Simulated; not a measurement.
An input:

```yaml
crystal:
  lattice:
    - [3.2851535355, 0.0, 0.0]
    - [-1.6425767678, 2.8450264171, 0.0]
    - [0.0, 0.0, 3.2293034914]
  atoms:
    - { symbol: P, position: [0.3333333333, 0.6666666667, 0.25] }
    - { symbol: P, position: [0.6666666667, 0.3333333333, 0.75] }
hamiltonian:
  xc: pbe
  pseudopotentials:
    kind: paw_fr
    paw:
      P: "pseudopotentials/P.paw"
basis:
  ecutwfc: 420
  fft_grid_basis: typed
kpoints:
  mp_grid: { grid: [11, 11, 10], shift: [0, 0, 0] }
magnetization:
  noncollinear: true
  spin_orbit: true
scf:
  occupations: { method: fermi_dirac, width: 0.1 }
```

and its output:

```
Engine: dft, x86_64-unknown-linux-gnu
Pseudopotentials: kind: paw_fr
Pseudopotential: P, paw_fr, valence charge 5, recommended cutoff 420 eV (normal) 
Functional definition: PBE
  parameter kappa = 0.804
  parameter beta = 0.06672455060314922
  exchange = pbe_x(kappa = kappa, mu = beta*pi^2/3)
  correlation = pbe_c(beta = beta)
non-collinear run that drives no moment, with spin-orbit: no starting moment large enough to seed its density (crystal.atoms[].spin), no starting occupations that ask for one, no magnetisation constraint and no magnetic field, so the semilocal B_xc is pinned to zero
Crystal: 2 atoms, lattice volume = 30.182 Å³
Basis set: ecut = 420 eV, 611 PW (Γ)
Bands: 18, of which v1, the nominal top of the filled ones, is band 10 counted from 1 (9 counted from 0)
Symmetry: 24 space group operations + 24 with time reversal
Magnetic group: BNS 194.264 (UNI 1494), of the structure as read, at distance tolerance 3.1e-5 Å
k-points: 96 of 1210
Projection manifold: j_resolved (fully-relativistic pseudo-atomic orbitals)
Non-local potential: P, projectors of the file, l = 0: 2, l = 1: 4, l = 2: 4
PAW form: soft (Blöchl's): semilocal exchange-correlation on the pseudo side does not see the compensation charge
PAW one-centre angular grid: P, 110 points (default); XC on 64 Gauss nodes
Initial density: superposition of atomic densities (chi_scale 0.1, normalization cell)
Initial wavefunctions: pseudopotential atomic-orbital guess
Functional: x = pbe(κ = 0.804, μ = 0.2195149727645171), c = pbe(β = 0.06672455060314922)
SCF iter   1: F=—  HF=-1510.604122 eV  |F-HF|=—  |Δ(HF+E_count)|=         —  Δρ=2.62e-2  dr2=1.42e-1  dr2_m=0.00e0 (ungated)  ethr=3.10e-3  |M|=0.00e0 ∫|m|=0.00e0 μB  |m|>n=0.0e0 m-floor=0.0e0 τ_xc=0.0e0  β_m=0.30  ⟨swp⟩=7.2  Hψ=6025  notcnv=0  defer=14
SCF iter   2: F=—  HF=-1510.598224 eV  |F-HF|=—  |Δ(HF+E_count)|=   5.90e-3  Δρ=2.02e-2  dr2=8.75e-2  dr2_m=0.00e0 (ungated)  ethr=1.42e-3  |M|=0.00e0 ∫|m|=0.00e0 μB  |m|>n=0.0e0 m-floor=0.0e0 τ_xc=0.0e0  β_m=0.61  ⟨swp⟩=1.0  Hψ=1249  notcnv=0  defer=38
SCF iter   3: F=—  HF=-1510.586226 eV  |F-HF|=—  |Δ(HF+E_count)|=   1.20e-2  Δρ=1.37e-3  dr2=4.59e-4  dr2_m=0.00e0 (ungated)  ethr=8.75e-4  |M|=0.00e0 ∫|m|=0.00e0 μB  |m|>n=0.0e0 m-floor=0.0e0 τ_xc=0.0e0  β_m=0.72  ⟨swp⟩=2.0  Hψ=1009  notcnv=0  defer=42
SCF iter   4: F=—  HF=-1510.586510 eV  |F-HF|=—  |Δ(HF+E_count)|=   2.84e-4  Δρ=4.24e-4  dr2=3.01e-5  dr2_m=0.00e0 (ungated)  ethr=4.59e-6  |M|=0.00e0 ∫|m|=0.00e0 μB  |m|>n=0.0e0 m-floor=0.0e0 τ_xc=0.0e0  β_m=0.86  ⟨swp⟩=2.2  Hψ=1262  notcnv=0  defer=42
SCF iter   5: F=—  HF=-1510.586538 eV  |F-HF|=—  |Δ(HF+E_count)|=   2.82e-5  Δρ=4.13e-5  dr2=3.86e-7  dr2_m=0.00e0 (ungated)  ethr=3.01e-7  |M|=0.00e0 ∫|m|=0.00e0 μB  |m|>n=0.0e0 m-floor=0.0e0 τ_xc=0.0e0  β_m=0.85  ⟨swp⟩=2.6  Hψ=1280  notcnv=0  defer=48
SCF iter   6: F=-1510.586538 eV  HF=-1510.586538 eV  |F-HF|=1.19e-9  |Δ(HF+E_count)|=   1.01e-7  Δρ=4.37e-6  dr2=3.43e-9  dr2_m=0.00e0 (ungated)  ethr=1.00e-9  |M|=0.00e0 ∫|m|=0.00e0 μB  |m|>n=0.0e0 m-floor=0.0e0 τ_xc=0.0e0  ⟨swp⟩=2.1  Hψ=1751  notcnv=0
SCF 1 converged in 6 iterations: F = -1510.586538 eV  dr2 = 3.43e-9
SCF converged after 6 iterations
Magnetization: |M| = 0.0000 μB,  M = (+0.0000, +0.0000, +0.0000) μB
Absolute magnetization: 0.0000 μB (∫|m|)
  site 0: m = (+0.0000, +0.0000, +0.0000) μB, |m| = 0.0000 μB  (R = 1.03 Å)
  site 1: m = (+0.0000, +0.0000, +0.0000) μB, |m| = 0.0000 μB  (R = 1.03 Å)
Free energy (F): -1510.586538 eV
Harris-Foulkes:  -1510.586538 eV  (|F-HF|=1.19e-9)
Internal energy: -1510.558819 eV  (E = F + TS)
E sigma→0 (E₀):  -1510.572678 eV
Entropy (-TS):   -0.027719 eV (-13.859 meV/atom)
Fermi energy:    10.532608 eV
--- Per-component energies (eV) ---
  E_band       = 39.471806
  E_kinetic    = 140.913470
  E_local      = -56.319961  (includes V_loc(G=0)·N_el)
  E_nonlocal   = 66.877560
  E_hartree    = 12.530058
  E_xc         = -123.290257
  E_vxc        = -122.184197  (∫ρ·V_xc dr)
  E_paw        = -1138.422729  (= ΣΔE_a)
  E_vpaw       = -14.875323  (= ΣTr[D̂ρ^β])
  E_aug_tail   = 0.000007  (compensation charges beyond the density's cutoff)
  E_ewald      = -412.846968
  E_smearing   = -0.027719  (= −TS)
  E_closure    = -0.000000  (closes the sum)
  Σ components = -1510.586538   (vs F -1510.586538, Δ=0.00e0)
```

Cost: the run behind this (2 atoms in its input) took 8.2 s (wall time) on one thread (processor not recorded). The program was a development build.
